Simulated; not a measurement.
## Is this Ga₅As₂P₃ stable against decomposition?

Method: DFT PBE, scalar-relativistic, plane waves, PAW. All cells share a 420 eV cutoff and Γ-centred k meshes spaced at most about 0.3 Å⁻¹ (2π included). No spin polarisation.

The zero of energy is the elements' standard structures at the same level; no fitted shifts are applied. The references include black phosphorus.

Temperature and zero-point effects are left out. The reference forms of As and P are held partly by dispersion forces, which this level lacks.

The competitors are the elements and 5 reference phases of this chemical system (from databases or known types: AsP, Ga2AsP, Ga3As, GaAs, GaP), relaxed at the same level; other known phases may be missing.

The candidate was reached from: P and As ordered on zinc blende sites.

```
Ga P As
1.0
    -1.97907    1.97907   14.01409
     1.97907   -1.97907   14.01409
     1.97907    1.97907  -14.01409
Ga P As
5 3 2
Direct
  0.89545 0.89545 0.00000
  0.29844 0.29844 0.00000
  0.70156 0.70156 0.00000
  0.10455 0.10455 0.00000
  0.50000 0.50000 0.00000
  0.25000 0.75000 0.50000
  0.65303 0.15303 0.50000
  0.84697 0.34697 0.50000
  0.05224 0.55224 0.50000
  0.44776 0.94776 0.50000
```

Question: Is it stable, and against what?

Answer: Not stable. Its formation energy is -0.393 eV/atom. The lowest competing mixture at this composition is this:

```tsv
phase	space group	source	share of atoms	ΔE_f (eV/atom)
GaAs	F-43m (No. 216)	COD	0.4000	-0.352
GaP	F-43m (No. 216)	Materials Project	0.6000	-0.432
```

The mixture lies at -0.400 eV/atom, and the candidate lies 7 meV/atom above it. The candidate matches no cell in the subsets of the Crystallography Open Database and the Materials Project at hand. That margin is within the range where metastable phases are often made. Whether it is a true minimum wasn't tested by phonons.
